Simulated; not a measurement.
input.yaml

```yaml
crystal:
  lattice:
    - [3.8799624198, 0.0, 0.0]
    - [-1.9399812099, 3.3601460212, 0.0]
    - [0.0, 0.0, 2.3869664291]
  atoms:
    - { symbol: Co, position: [1.0, 1.0, 0.0], spin: 1.721 }
    - { symbol: Co, position: [0.3333333333, 0.6666666667, 0.5], spin: 1.771 }
    - { symbol: Co, position: [0.6666666667, 0.3333333333, 0.5], spin: 1.771 }
hamiltonian:
  xc: revpbe
  pseudopotentials:
    kind: paw
    paw:
      Co: "pseudopotentials/Co.paw"
basis:
  ecutwfc: 420
  fft_grid_basis: typed
kpoints:
  mp_grid: { grid: [10, 10, 14], shift: [0, 0, 0] }
magnetization:
  spin_polarized: true
scf:
  occupations: { method: fermi_dirac, width: 0.05 }
  lower_state_search: "off"
output:
  stress: true
```

Terminal output

```
Engine: dft, aarch64-unknown-linux-gnu
Pseudopotentials: kind: paw
Pseudopotential: Co, paw, valence charge 17, recommended cutoff 420 eV (normal) 
Functional definition: revPBE
  parameter kappa = 1.245
  parameter beta = 0.06672455060314922
  exchange = pbe_x(kappa = kappa, mu = beta*pi^2/3)
  correlation = pbe_c(beta = beta)
Crystal: 3 atoms, lattice volume = 31.119 Å³
Basis set: ecut = 420 eV, 619 PW (Γ)
Bands: 34, of which v1, the nominal top of the filled ones, is band 26 counted from 1 (25 counted from 0)
Symmetry: 24 space group operations
Space group: P6/mmm (ITA 191), of the structure as read, at distance tolerance 3.1e-5 Å
Magnetic group: BNS 191.233 (UNI 1463), of the structure as read, at distance tolerance 3.1e-5 Å
k-points: 112 of 1400
Non-local potential: Co, projectors of the file, l = 0: 3, l = 1: 2, l = 2: 3, l = 3: 1
PAW form: soft (Blöchl's): semilocal exchange-correlation on the pseudo side does not see the compensation charge
PAW frozen core: Co, regenerated for the run's functional, and the local potential with it (the file was generated under x = pbe(κ = 0.804, μ = 0.2195149727645171), c = pbe(β = 0.06672455060314922))
PAW one-centre angular grid: Co, 590 points (default); XC on 64 Gauss nodes
Initial density: superposition of atomic densities (chi_scale 0.1, normalization cell)
Starting moments: Σ|m| = 5.263 μB on 3 of 3 sites
Initial wavefunctions: pseudopotential atomic-orbital guess
Functional: x = revpbe(κ = 1.245, μ = 0.2195149727645171), c = pbe(β = 0.06672455060314922)
iter 1 solved again at ethr=9.41e-4 eV; its pass at ethr=3.10e-3 eV (dr2=4.80e-1 eV) is discarded
SCF iter   1: F=—  HF=-15388.303085 eV  |F-HF|=—  |Δ(HF+E_count)|=         —  Δρ=5.40e-2 (↑1.87e-2 ↓5.40e-2)  dr2=4.82e-1  dr2_m=2.84e-1  M=4.794 μB ∫|m|=4.879 μB  β_m=1.00  ethr=9.41e-4  ⟨swp⟩=1.0  Hψ=35293  notcnv=0
SCF iter   2: F=—  HF=-15388.378191 eV  |F-HF|=—  |Δ(HF+E_count)|=   7.51e-2  Δρ=3.95e-2 (↑8.25e-3 ↓3.95e-2)  dr2=4.91e-1  dr2_m=8.26e-2  M=4.736 μB ∫|m|=5.034 μB  β_m=0.30  ethr=9.41e-4  ⟨swp⟩=2.3  Hψ=11459  notcnv=0
SCF iter   3: F=—  HF=-15388.580624 eV  |F-HF|=—  |Δ(HF+E_count)|=   2.02e-1  Δρ=8.63e-2 (↑2.97e-2 ↓8.63e-2)  dr2=3.63e0  dr2_m=2.57e-1  M=4.743 μB ∫|m|=5.071 μB  β_m=0.30  ethr=9.41e-4  ⟨swp⟩=2.4  Hψ=11217  notcnv=0  defer=131
SCF iter   4: F=—  HF=-15388.462714 eV  |F-HF|=—  |Δ(HF+E_count)|=   1.18e-1  Δρ=1.13e-2 (↑1.13e-2 ↓1.12e-2)  dr2=1.86e-2  dr2_m=3.08e-2  M=4.775 μB ∫|m|=5.124 μB  β_m=0.30  ethr=9.41e-4  ⟨swp⟩=2.0  Hψ=10097  notcnv=0  defer=291
SCF iter   5: F=—  HF=-15388.489222 eV  |F-HF|=—  |Δ(HF+E_count)|=   2.65e-2  Δρ=1.88e-2 (↑9.08e-3 ↓1.88e-2)  dr2=6.12e-2  dr2_m=4.47e-2  M=4.781 μB ∫|m|=5.146 μB  β_m=0.30  ethr=3.64e-5  ⟨swp⟩=2.1  Hψ=13780  notcnv=0  defer=287
...
SCF iter  16: F=—  HF=-15388.521295 eV  |F-HF|=—  |Δ(HF+E_count)|=   1.08e-4  Δρ=1.12e-3 (↑5.74e-4 ↓1.12e-3)  dr2=1.06e-4  dr2_m=2.00e-4  M=4.826 μB ∫|m|=5.269 μB  β_m=0.30  ethr=9.84e-8  ⟨swp⟩=1.0  Hψ=7339  notcnv=0  defer=288
SCF iter  17: F=—  HF=-15388.521363 eV  |F-HF|=—  |Δ(HF+E_count)|=   6.77e-5  Δρ=1.32e-3 (↑4.07e-4 ↓1.32e-3)  dr2=3.07e-4  dr2_m=1.97e-4  M=4.827 μB ∫|m|=5.270 μB  β_m=0.30  ethr=9.84e-8  ⟨swp⟩=1.0  Hψ=7353  notcnv=0  defer=288
SCF iter  18: F=—  HF=-15388.521401 eV  |F-HF|=—  |Δ(HF+E_count)|=   3.87e-5  Δρ=1.30e-3 (↑3.06e-4 ↓1.30e-3)  dr2=4.03e-4  dr2_m=1.56e-4  M=4.827 μB ∫|m|=5.272 μB  β_m=0.30  ethr=9.84e-8  ⟨swp⟩=1.0  Hψ=7336  notcnv=0  defer=288
Mixer restart at iter 18: flushing history
spin-set hold released at iteration 18 (site moments' squared step at or under half its running peak, from the soft ceiling on): the magnetisation degrees of freedom join the quasi-Newton model from the next iteration; the mixer history was flushed
SCF iter  19: F=—  HF=-15388.521890 eV  |F-HF|=—  |Δ(HF+E_count)|=   4.88e-4  Δρ=4.90e-3 (↑1.70e-3 ↓4.90e-3)  dr2=1.17e-2  dr2_m=7.56e-4  M=4.827 μB ∫|m|=5.272 μB  β_m=0.12  ethr=9.84e-8  ⟨swp⟩=2.1  Hψ=13039  notcnv=0  defer=288  recentre
SCF iter  20: F=—  HF=-15388.521407 eV  |F-HF|=—  |Δ(HF+E_count)|=   4.83e-4  Δρ=1.15e-3 (↑2.91e-4 ↓1.15e-3)  dr2=3.07e-4  dr2_m=1.26e-4  M=4.828 μB ∫|m|=5.272 μB  β_m=0.03  ethr=9.84e-8  ⟨swp⟩=2.1  Hψ=13200  notcnv=0  defer=288
SCF iter  21: F=—  HF=-15388.521403 eV  |F-HF|=—  |Δ(HF+E_count)|=   3.96e-6  Δρ=3.89e-4 (↑3.89e-4 ↓3.21e-4)  dr2=3.26e-6  dr2_m=3.45e-5  M=4.828 μB ∫|m|=5.272 μB  β_m=0.04  ethr=9.84e-8  ⟨swp⟩=1.3  Hψ=7699  notcnv=0  defer=286
SCF iter  22: F=—  HF=-15388.521415 eV  |F-HF|=—  |Δ(HF+E_count)|=   1.22e-5  Δρ=3.30e-4 (↑3.30e-4 ↓2.50e-4)  dr2=2.04e-6  dr2_m=2.35e-5  M=4.828 μB ∫|m|=5.273 μB  β_m=0.19  ethr=6.40e-9  ⟨swp⟩=2.2  Hψ=11424  notcnv=0  defer=286
SCF iter  23: F=—  HF=-15388.521426 eV  |F-HF|=—  |Δ(HF+E_count)|=   1.10e-5  Δρ=1.34e-4 (↑1.34e-4 ↓1.00e-4)  dr2=4.91e-7  dr2_m=3.81e-6  M=4.829 μB ∫|m|=5.276 μB  β_m=0.57  ethr=4.00e-9  ⟨swp⟩=2.0  Hψ=13072  notcnv=0  defer=286
SCF iter  24: F=—  HF=-15388.521427 eV  |F-HF|=—  |Δ(HF+E_count)|=   7.90e-7  Δρ=4.94e-5 (↑3.47e-5 ↓4.94e-5)  dr2=1.04e-6  dr2_m=1.65e-7  M=4.830 μB ∫|m|=5.277 μB  β_m=0.52  ethr=9.62e-10  ⟨swp⟩=2.0  Hψ=10923  notcnv=0  defer=286
SCF iter  25: F=—  HF=-15388.521427 eV  |F-HF|=—  |Δ(HF+E_count)|=   4.29e-8  Δρ=3.79e-5 (↑2.30e-5 ↓3.79e-5)  dr2=6.77e-7  dr2_m=6.64e-8  M=4.830 μB ∫|m|=5.277 μB  β_m=0.41  ethr=9.62e-10  ⟨swp⟩=2.0  Hψ=12244  notcnv=0  defer=286
SCF iter  26: F=-15388.521427 eV  HF=-15388.521427 eV  |F-HF|=7.42e-8  |Δ(HF+E_count)|=   7.37e-8  Δρ=1.69e-5 (↑2.37e-6 ↓1.69e-5)  dr2=8.54e-8  dr2_m=2.24e-8  M=4.830 μB ∫|m|=5.277 μB  ethr=1.96e-10  ⟨swp⟩=2.9  Hψ=25654  notcnv=0
SCF 1 converged in 26 iterations: F = -15388.521427 eV  dr2 = 8.54e-8
SCF converged after 26 iterations
Magnetization: 4.8296 μB (27.9148 up, 23.0852 down)
Absolute magnetization: 5.2785 μB (∫|ρ↑−ρ↓|, with the PAW one-centre terms)
Spin contamination: 0.0789 ħ² per cell (⟨S²⟩ above its minimum at these occupations)
Per-site moments (μB) at R_I (Å): [(1.6256281934474908, 0.9846236520037501), (1.700960473553963, 0.9240401558404148), (1.7009604735539623, 0.9240401558404148)]
Free energy (F): -15388.521427 eV
Harris-Foulkes:  -15388.521427 eV  (|F-HF|=7.42e-8)
Internal energy: -15388.503941 eV  (E = F + TS)
E sigma→0 (E₀):  -15388.512684 eV
Entropy (-TS):   -0.017486 eV (-5.829 meV/atom)
Fermi energy:    19.950910 eV
--- Per-component energies (eV) ---
  E_band       = -679.275031
  E_kinetic    = 1366.005831
  E_local      = -8333.109097  (includes V_loc(G=0)·N_el)
  E_nonlocal   = 1362.494104
  E_hartree    = 3505.709555
  E_xc         = -479.072195
  E_vxc        = -617.697568  (∫ρ·V_xc dr)
  E_paw        = -4557.864575  (= ΣΔE_a)
  E_vpaw       = -1468.385220  (= ΣTr[D̂ρ^β])
  E_aug_tail   = 0.000271  (compensation charges beyond the density's cutoff)
  E_ewald      = -8252.568972
  E_core_change = -0.098862  (= ΣΔE_core)
  E_smearing   = -0.017486  (= −TS)
  E_closure    = 0.000000  (closes the sum)
  Σ components = -15388.521427   (vs F -15388.521427, Δ=0.00e0)
--- Stress (GPa, compression-positive) ---
       20.098388       0.000000      -0.000000
        0.000000      20.098388      -0.000000
       -0.000000      -0.000000      18.896606
  P = ⅓ Tr σ = 19.6978 GPa (196.978 kbar)
```

Cost: the revPBE equation of state behind this (3 atoms in its input) took 17 s on 2 threads (processor not recorded). The program was a development build.
